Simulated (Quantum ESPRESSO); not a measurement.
# GaP (F-43m): zone-centre phonons, part 3 of 5

Which modes does GaP (F-43m) have at the zone centre?

Quantum ESPRESSO 7.5; DFT PBE, scalar-relativistic, plane waves, PseudoDojo norm-conserving pseudopotentials.

So far, gap on the k-mesh (eV): step 2 (a probe with smearing) 1.65; step 3 (relaxation) 1.56.

## Step 7: Check by a frozen phonon

The atoms are moved along one mode, by 0.015 Å at most in any Cartesian component, and the restoring forces give its frequency without the response code: a check of the response kernel of this functional.

frozen.in

```
 &control
    calculation='scf',
    prefix='x',
    outdir='./tmp',
    pseudo_dir='./pseudo',
    tprnfor=.true.,
 /
 &system
    ibrav=0,
    nat=2,
    ntyp=2,
    ecutwfc=88.0,
    occupations='fixed',
    nbnd=11,
 /
 &electrons
    conv_thr=1.0d-11,
    mixing_beta=0.7,
    electron_maxstep=100,
 /
ATOMIC_SPECIES
 Ga     69.7230  Ga.upf
 P      30.9738  P.upf
CELL_PARAMETERS angstrom
    -2.754080363    0.000000000    2.754080363
     0.000000000    2.754080363    2.754080363
    -2.754080363    2.754080363    0.000000000
ATOMIC_POSITIONS crystal
 Ga     0.001208885  -0.001208885   0.001210630
 P      0.247278732   0.252721268   0.247274804
K_POINTS automatic
 8 8 8 0 0 0
```

The run is started by

```
OMP_NUM_THREADS=1 mpirun -n 4 pw.x -nk 4 -in frozen.in > frozen.out
```

The program printed:

```text
[banners, grids, parts of the stress and lines that vanish by symmetry left out]
[banner, memory and clock lines left out]
Program PWSCF v.7.5

     Message from routine setup:
     using ibrav=0 with symmetry is DISCOURAGED, use correct ibrav instead

     G-vector sticks info

     bravais-lattice index     =            0
     lattice parameter (alat)  =       7.3602  a.u.
     unit-cell volume          =     281.9398 (a.u.)^3
     number of atoms/cell      =            2
     number of atomic types    =            2
     number of electrons       =        18.00
     number of Kohn-Sham states=           11
     kinetic-energy cutoff     =      88.0000  Ry
     charge density cutoff     =     352.0000  Ry
     scf convergence threshold =      1.0E-11
     mixing beta               =       0.7000
     number of iterations used =            8  plain     mixing
     Exchange-correlation= PBE
                           (   1   4   3   4   0   0   0)

     celldm(1)=   7.360215  celldm(2)=   0.000000  celldm(3)=   0.000000
     celldm(4)=   0.000000  celldm(5)=   0.000000  celldm(6)=   0.000000

     crystal axes: (cart. coord. in units of alat)
               a(1) = (  -0.707107   0.000000   0.707107 )
               a(2) = (   0.000000   0.707107   0.707107 )
               a(3) = (  -0.707107   0.707107   0.000000 )

     reciprocal axes: (cart. coord. in units 2 pi/alat)
               b(1) = ( -0.707107 -0.707107  0.707107 )
               b(2) = (  0.707107  0.707107  0.707107 )
               b(3) = ( -0.707107  0.707107 -0.707107 )

     PseudoPot. # 1 for Ga read from file:
     ./pseudo/Ga.upf
     Pseudo is Norm-conserving + core correction, Zval = 13.0
     Using radial grid of 1902 points,  6 beta functions with:
                l(1) =   0
                l(2) =   0
                l(3) =   1
                l(4) =   1
                l(5) =   2
                l(6) =   2

     PseudoPot. # 2 for P  read from file:
     ./pseudo/P.upf
     Pseudo is Norm-conserving + core correction, Zval =  5.0
     Using radial grid of 1298 points,  6 beta functions with:
                l(1) =   0
                l(2) =   0
                l(3) =   1
                l(4) =   1
                l(5) =   2
                l(6) =   2

     atomic species   valence    mass     pseudopotential
     Ga               13.00    69.72300     Ga( 1.00)
     P                 5.00    30.97380     P ( 1.00)

      4 Sym. Ops. (no inversion) found

   Cartesian axes

     site n.     atom                  positions (alat units)
         1        Ga     tau(   1) = (  -0.0017109   0.0000012  -0.0000000  )
         2        P      tau(   2) = (  -0.3497022   0.3535506   0.3535534  )

     number of k points=    95
                       cart. coord. in units 2pi/alat
        k(    1) = (   0.0000000   0.0000000   0.0000000), wk =   0.0039062
        k(    2) = (  -0.0883883   0.0883883  -0.0883883), wk =   0.0156250
        k(    3) = (  -0.1767767   0.1767767  -0.1767767), wk =   0.0156250
        [... further k-points left out ...]

     Dense  grid:    31283 G-vectors     FFT dimensions: (  45,  45,  45)

     Initial potential from superposition of free atoms

     starting charge      17.9972, renormalised to      18.0000
     Starting wfcs are   13 randomized atomic wfcs

     per-process dynamical memory:    40.7 Mb

     Self-consistent Calculation

     iteration #  1     ecut=    88.00 Ry     beta= 0.70
     Davidson diagonalization with overlap
     ethr =  1.00E-02,  avg # of iterations =  3.8

     Threshold (ethr) on eigenvalues was too large:
     Diagonalizing with lowered threshold

     Davidson diagonalization with overlap
     ethr =  3.98E-04,  avg # of iterations =  2.0

     total energy              =    -166.83859616 Ry
     estimated scf accuracy    <       0.07205629 Ry

     iteration #  2     ecut=    88.00 Ry     beta= 0.70
     Davidson diagonalization with overlap
     ethr =  4.00E-04,  avg # of iterations =  2.2

     total energy              =    -166.85483362 Ry
     estimated scf accuracy    <       0.01581228 Ry

     iteration #  3     ecut=    88.00 Ry     beta= 0.70
     Davidson diagonalization with overlap
     ethr =  8.78E-05,  avg # of iterations =  2.4

     total energy              =    -166.85787598 Ry
     estimated scf accuracy    <       0.00047111 Ry

     iteration #  4     ecut=    88.00 Ry     beta= 0.70
     Davidson diagonalization with overlap
     c_bands:  1 eigenvalues not converged
     ethr =  2.62E-06,  avg # of iterations =  5.7

     total energy              =    -166.85791127 Ry
     estimated scf accuracy    <       0.00004702 Ry

     iteration #  5     ecut=    88.00 Ry     beta= 0.70
     Davidson diagonalization with overlap
     ethr =  2.61E-07,  avg # of iterations =  2.1

     total energy              =    -166.85792079 Ry
     estimated scf accuracy    <       0.00000062 Ry

     iteration #  6     ecut=    88.00 Ry     beta= 0.70
     Davidson diagonalization with overlap
     ethr =  3.47E-09,  avg # of iterations =  4.7

     total energy              =    -166.85792136 Ry
     estimated scf accuracy    <       0.00000014 Ry

     iteration #  7     ecut=    88.00 Ry     beta= 0.70
     Davidson diagonalization with overlap
     ethr =  8.03E-10,  avg # of iterations =  2.0

     total energy              =    -166.85792139 Ry
     estimated scf accuracy    <          5.8E-09 Ry

     iteration #  8     ecut=    88.00 Ry     beta= 0.70
     Davidson diagonalization with overlap
     ethr =  3.24E-11,  avg # of iterations =  3.9

     total energy              =    -166.85792139 Ry
     estimated scf accuracy    <          2.0E-09 Ry

     iteration #  9     ecut=    88.00 Ry     beta= 0.70
     Davidson diagonalization with overlap
     ethr =  1.11E-11,  avg # of iterations =  2.0

     total energy              =    -166.85792139 Ry
     estimated scf accuracy    <          1.9E-10 Ry

     iteration # 10     ecut=    88.00 Ry     beta= 0.70
     Davidson diagonalization with overlap
     ethr =  1.07E-12,  avg # of iterations =  3.3

     total energy              =    -166.85792139 Ry
     estimated scf accuracy    <          3.1E-11 Ry

     iteration # 11     ecut=    88.00 Ry     beta= 0.70
     Davidson diagonalization with overlap
     ethr =  1.73E-13,  avg # of iterations =  1.5

     End of self-consistent calculation

          k = 0.0000 0.0000 0.0000 (  3839 PWs)   bands (ev):

    -7.3152  -7.3110  -7.3055  -7.2226  -7.2224  -5.0552   7.1394   7.2058
     7.2679   8.7640  11.0669

          k =-0.0884 0.0884-0.0884 (  3888 PWs)   bands (ev):

    -7.3199  -7.3110  -7.3045  -7.2226  -7.2222  -4.8620   5.6126   6.9258
     7.0132   9.4610  11.4081

     [... levels at further k-points left out ...]

     highest occupied, lowest unoccupied level (ev):     7.2679    8.7546

!    total energy              =    -166.85792139 Ry
     estimated scf accuracy    <          6.2E-12 Ry

     The total energy is the sum of the following terms:
     one-electron contribution =     -78.19648488 Ry
     hartree contribution      =      52.80045519 Ry
     xc contribution           =     -45.99583651 Ry
     ewald contribution        =     -95.46605519 Ry

     convergence has been achieved in  11 iterations

     Forces acting on atoms (cartesian axes, Ry/au):

     atom    1 type  1   force =     0.00790070    0.00000000   -0.00000000
     atom    2 type  2   force =    -0.00790070   -0.00000000    0.00000000

     Total force =     0.011173     Total SCF correction =     0.000000

     XML data file, charge density, pseudopotentials, collected wavefunctions
```

It took 14 s on 4 MPI ranks of Intel Xeon 6975P-C (Granite Rapids), shared host; 54 s of CPU time.

Numbers from this step:

| Item | Value |
| --- | --- |
| gap on the k-mesh | 1.487 eV |
| frequency from the forces | 344.8 cm⁻¹ |
| frequency from linear response | 344.9 cm⁻¹ |

The forces give 344.8 cm⁻¹ against 344.9 cm⁻¹ from linear response after the sum rule.

## Step 8: The LO-TO splitting (1 0 0)

A longitudinal polar mode sets up a macroscopic field that stiffens it; the term hangs on the direction from which q goes to zero.

dynmat.in

```
 &input
    fildyn='g.dyn',
    asr='simple',
    fileig='dynmat.eig',
    q(1)=1.0,
    q(2)=0.0,
    q(3)=0.0,
 /
```

The run is started by

```
dynmat.x -in dynmat.in > dynmat.out
```

The program printed:

```text
[banner, memory and clock lines left out]
Program DYNMAT v.7.5

     Reading Dynamical Matrix from file g.dyn
     ...Force constants read
     ...epsilon and Z* read

     Polarizability (A^3 units)
     multiply by 0.218599 for Clausius-Mossotti correction
        35.653050   -0.000000   -0.000000
        -0.000000   35.653050    0.000000
        -0.000000    0.000000   35.653050

     IR activities are in (D/A)^2/amu units

# mode   [cm-1]    [THz]      IR
    1     -0.00   -0.0000    0.0000
    2      0.00    0.0000    0.0000
    3      0.00    0.0000    0.0000
    4    344.91   10.3400    5.4658
    5    344.91   10.3400    5.4658
    6    377.84   11.3273    5.4658
```

The job ended after 0.61 s (1 thread).

This step gave:

| Property | Result |
| --- | --- |
| highest mode moved by the LO-TO term | 377.8 cm⁻¹ |

Zone-centre frequencies as printed; negative means imaginary. Modes:

```
mode  frequency (cm⁻¹)
   1                 0
   2                 0
   3                 0
   4             344.9
   5             344.9
   6             377.8
```

The field moves one mode, from 345 to 378 cm⁻¹; the others stay.

## Step 9: Self-consistent run for the response, volume × 0.94

Bonds stiffen under compression, so frequencies follow the volume; the atoms are not relaxed anew.

scf.in

```
 &control
    calculation='scf',
    prefix='x',
    outdir='./tmp',
    pseudo_dir='./pseudo',
    tprnfor=.true.,
    tstress=.true.,
 /
 &system
    ibrav=0,
    nat=2,
    ntyp=2,
    ecutwfc=88.0,
    occupations='fixed',
    nbnd=11,
 /
 &electrons
    conv_thr=1.0d-12,
    mixing_beta=0.7,
    electron_maxstep=100,
 /
ATOMIC_SPECIES
 Ga     69.7230  Ga.upf
 P      30.9738  P.upf
CELL_PARAMETERS angstrom
    -2.697858866    0.000000000    2.697858866
     0.000000000    2.697858866    2.697858866
    -2.697858866    2.697858866    0.000000000
ATOMIC_POSITIONS crystal
 Ga     0.000000000   0.000000000   0.000000000
 P      0.250000000   0.250000000   0.250000000
K_POINTS automatic
 8 8 8 0 0 0
```

The run is started by

```
OMP_NUM_THREADS=1 mpirun -n 4 pw.x -nk 4 -in scf.in > scf.out
```

The program printed:

```text
[banners, grids, parts of the stress and lines that vanish by symmetry left out]
[banner, memory and clock lines left out]
Program PWSCF v.7.5

[...]
kinetic-energy cutoff     =      88.0000  Ry
     charge density cutoff     =     352.0000  Ry
     scf convergence threshold =      1.0E-12
[...]
Exchange-correlation= PBE
                           (   1   4   3   4   0   0   0)
[...]
24 Sym. Ops. (no inversion) found
[...]
number of k points=    29
[...]
End of self-consistent calculation
[...]
highest occupied, lowest unoccupied level (ev):     8.0180    9.6092
!    total energy              =    -166.85510719 Ry
[...]
convergence has been achieved in  11 iterations
[...]
atom    1 type  1   force =     0.00000000    0.00000000    0.00000000
     atom    2 type  2   force =    -0.00000000   -0.00000000   -0.00000000
     Total force =     0.000000     Total SCF correction =     0.000000
[...]
total   stress  (Ry/bohr**3)                   (kbar)     P=       54.63
[...]
XML data file, charge density, pseudopotentials, collected wavefunctions
```

It took 5.3 s on 4 MPI ranks.

Read from the output:

```yaml
volume_per_atom: 19.64 Å³
pressure: 5.463 GPa
gap_on_the_k_mesh: 1.591 eV
```

[end of part 3 of 5]

[Host names and launcher messages were left out of these logs when they were recorded.]

[Logs are printed without paths, hosts, clocks, repeated set-up lines and the standing remarks that a program may print on its own settings, such as how far it seeks lower states.]

[Hosts, paths, dates, database ids (printed as entryN), source tags and the programs' standing remarks are cut or masked in the printed files.]
